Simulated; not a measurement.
# LaIO: the cost of one run

Method: DFT PBE, plane waves, PAW, scalar-relativistic, no spin polarisation.

### 1 Starting point

The cell holds 6 atoms (I2La2O2): a = 4.213 Å, b = 4.213 Å, c = 9.558 Å, α = 90.00°, β = 90.00°, γ = 90.00°.

Structure file:

```xyz
6
Lattice="4.2134 0.0000 0.0000 0.0000 4.2134 0.0000 0.0000 0.0000 9.5578" Properties=species:S:1:pos:R:3 pbc="T T T"
La    0.0000    2.1067    1.2425
La    2.1067    0.0000    8.3153
O     0.0000    0.0000    0.0000
O     2.1067    2.1067    0.0000
I     0.0000    2.1067    6.4037
I     2.1067    0.0000    3.1541
```

### 2 The run

input.yaml

```yaml
crystal:
  lattice:
    - [4.21339, 0.0, 0.0]
    - [0.0, 4.21339, 0.0]
    - [0.0, 0.0, 9.557786]
  atoms:
    - { symbol: La, position: [0.0, 0.5, 0.13] }
    - { symbol: La, position: [0.5, 0.0, 0.87] }
    - { symbol: O, position: [0.0, 0.0, 0.0] }
    - { symbol: O, position: [0.5, 0.5, 0.0] }
    - { symbol: I, position: [0.0, 0.5, 0.67] }
    - { symbol: I, position: [0.5, 0.0, 0.33] }
kpoints:
  mp_grid: { grid: [4, 4, 2] }
magnetization:
  spin_polarized: false
scf:
  occupations: { method: fermi_dirac, width: 0.05 }
hamiltonian:
  pseudopotentials: { kind: paw }
  xc: pbe
basis:
  ecutwfc: 420
md:
  timestep: 0.5
  n_steps: 40
  ensemble: npt_langevin
  temperature: 2000.0
  initial_velocities: maxwell_boltzmann
  seed: 619092
  pressure: 10.0
```

Run with:

```bash
dft run input.yaml --threads 2 --pin off --max-ram 2560MiB --backend cpu --events-out ev --progress --plain --runs-dir out
```

Q: Estimate wall time and peak memory on 2 threads of Arm Neoverse N1, shared host.

About 5.8 min, with a peak of 0.54 GiB.
